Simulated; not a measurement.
K₂Se in the antifluorite structure, relaxed with r2SCAN in a PAW code. It is cubic, Fm-3m (No. 225); conventional cell a = 7.681 Å, 37.76 Å³ an atom. Se has 8 K at 3.33 Å; K has 4 Se at 3.33 Å.

The axes x, y and z are those of this cell:
```yaml
crystal:
  lattice:
    - [0.00000, 3.84050, 3.84050]
    - [3.84050, 0.00000, 3.84050]
    - [3.84050, 3.84050, 0.00000]
  atoms:
    - { symbol: Se, position: [0.00000, 0.00000, 0.00000] }
    - { symbol: K, position: [0.25000, 0.25000, 0.25000] }
    - { symbol: K, position: [0.75000, 0.75000, 0.75000] }
```

Unstrained: The PBE gap is indirect, 2.149 eV (X to Γ), below the direct gap of 2.282 eV at Γ. With r2SCAN the valence top lies at X and the conduction bottom at Γ, 2.544 eV higher; the smallest vertical gap, at Γ, is 2.677 eV. HSE06 gives an indirect gap of 3.008 eV, from X to Γ; the least direct gap is 3.127 eV at Γ. Meshes: PBE 6×6×6, r2SCAN 6×6×6, HSE06 4×4×4. Strains are changes of length per length. After each strain the atoms were relaxed again with r2SCAN in this cell and within any symmetry left, so distortions that break it or need a larger cell weren't tested; points keep the names that they have in the unstrained zone. The values are computed, spin-unpolarised, and not measurements.

(1) For epitaxial -1.07 % in the xy plane, how far does the free direction move, and what happens to the gap?

(2) One strain changed the r2SCAN stress by xx -0.58, yy -0.58, zz -0.58, xy -0.18, xz -0.18, yz -0.18 GPa (compression positive) and the gap by -0.103 eV (PBE), -0.104 eV (r2SCAN), -0.115 eV (HSE06). Which kind of strain was it, and roughly how large?

(3) Apply uniaxial +3.93 % along x, other directions held. How far does the gap move, against the unstrained cell?

Results:

(1) The normal strain at zero normal stress is +0.86 %, 0.80 of the in-plane strain with the sign turned. PBE: the gap goes from 2.149 to 2.158 eV (+0.009 eV). r2SCAN: the gap goes from 2.544 to 2.554 eV (+0.010 eV). HSE06: the gap goes from 3.008 to 3.020 eV (+0.012 eV).

(2) Uniaxial +3.65 % along [111], other directions held. The pattern of the stress gives the kind; the size needs the stiffness, so it is an estimate.

(3) PBE: the gap goes from 2.149 to 2.025 eV (-0.124 eV). r2SCAN: the gap goes from 2.544 to 2.422 eV (-0.123 eV). HSE06: the gap goes from 3.008 to 2.870 eV (-0.138 eV). The r2SCAN energy rises by 5.3 meV an atom.

The runs are scalar-relativistic, without spin-orbit coupling.

The meshes of the hybrids are coarse, so their gaps aren't converged to the digits shown.

Wall-clock times with 3 atoms in the input: PBE single point (4 runs), 0.85 to 1.6 s each; r2SCAN single point (4 runs), 2.7 to 3.9 s each; HSE06 single point (4 runs), 25 to 36 s each. They ran on 4 threads of Arm Neoverse V2 (where recorded). The times give a sense of scale, and aren't a controlled comparison. Some hosts were shared, so the times are rough. The program was a development build.
